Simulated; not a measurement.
The calculation used DFT PBE, scalar-relativistic, plane waves, PAW. All cells share a 420 eV cutoff and Γ-centred k meshes spaced about 0.3 Å⁻¹ or finer (0.25 for metals, 2π included). No spin polarisation in the final relaxations.

These are static total energies at zero pressure. All come from trial cells, and lower structures may exist.

Question: These unrelaxed guesses for Si₅P₂ are each relaxed within their symmetry. Order them by the energy at which they end, lowest first.
A.

```cif
data_structure
_symmetry_space_group_name_H-M 'P-3m1'
_symmetry_Int_Tables_number 164
_cell_length_a 3.7500
_cell_length_b 3.7500
_cell_length_c 22.7000
_cell_angle_alpha 90.000
_cell_angle_beta 90.000
_cell_angle_gamma 120.000
_cell_volume 276.45
loop_
_atom_site_label
_atom_site_type_symbol
_atom_site_symmetry_multiplicity
_atom_site_Wyckoff_symbol
_atom_site_fract_x
_atom_site_fract_y
_atom_site_fract_z
_atom_site_occupancy
Si1 Si 2 d 0.66667 0.33333 0.87930 1
Si2 Si 2 d 0.33333 0.66667 0.01720 1
Si3 Si 2 d 0.66667 0.33333 0.31040 1
Si4 Si 2 c 0.00000 0.00000 0.44820 1
Si5 Si 2 d 0.66667 0.33333 0.41390 1
P1 P 2 c 0.00000 0.00000 0.84800 1
P2 P 2 d 0.33333 0.66667 0.27930 1
```

B.

```cif
data_structure
_symmetry_space_group_name_H-M 'R-3m:H'
_symmetry_Int_Tables_number 166
_cell_length_a 3.6000
_cell_length_b 3.6000
_cell_length_c 34.3500
_cell_angle_alpha 90.000
_cell_angle_beta 90.000
_cell_angle_gamma 120.000
_cell_volume 385.53
loop_
_atom_site_label
_atom_site_type_symbol
_atom_site_symmetry_multiplicity
_atom_site_Wyckoff_symbol
_atom_site_fract_x
_atom_site_fract_y
_atom_site_fract_z
_atom_site_occupancy
Si1 Si 6 c 0.00000 0.00000 0.23170 1
Si2 Si 6 c 0.33333 0.66667 0.13327 1
Si3 Si 3 a 0.00000 0.00000 0.00000 1
P1 P 6 c 0.00000 0.00000 0.29720 1
```

C.

```cif
data_structure
_symmetry_space_group_name_H-M 'Cmm2'
_symmetry_Int_Tables_number 35
_cell_length_a 7.2000
_cell_length_b 7.2000
_cell_length_c 5.1000
_cell_angle_alpha 90.000
_cell_angle_beta 90.000
_cell_angle_gamma 90.000
_cell_volume 264.38
loop_
_atom_site_label
_atom_site_type_symbol
_atom_site_symmetry_multiplicity
_atom_site_Wyckoff_symbol
_atom_site_fract_x
_atom_site_fract_y
_atom_site_fract_z
_atom_site_occupancy
Si1 Si 2 b 0.00000 0.50000 0.00000 1
Si2 Si 4 e 0.00000 0.75000 0.25000 1
Si3 Si 4 c 0.25000 0.25000 0.50000 1
P1 P 4 d 0.75000 0.50000 0.75000 1
```

Answer: A (ends in P-3m1, 0 meV/atom), B (ends in R-3m, 44 meV/atom), C (ends in Cmm2, 101 meV/atom).

No dispersion correction is applied, so the spacing and binding between layers, chains or molecules are poorly described (P-3m1), and this can change margins and order among such cells. With atoms moved at random, P-3m1 came back. Without a clear test, and held by symmetry: R-3m and Cmm2.

Some structure types and database cells were kept out of the candidates from the start, so a known form may be missing.

Run times: 6 of the runs behind this (PBE cell relaxation; inputs of 7 to 14 atoms) took 40 s to 4.9 min of wall time each (median 67 s), on one thread of Intel Xeon at 2.5 GHz (Skylake/Cascade Lake). Launch command: `dft run input.yaml --threads 1 --pin off --max-ram 2560MiB --backend cpu --events-out ev --progress --plain --runs-dir out`. The hosts were shared, and the program was a development build.
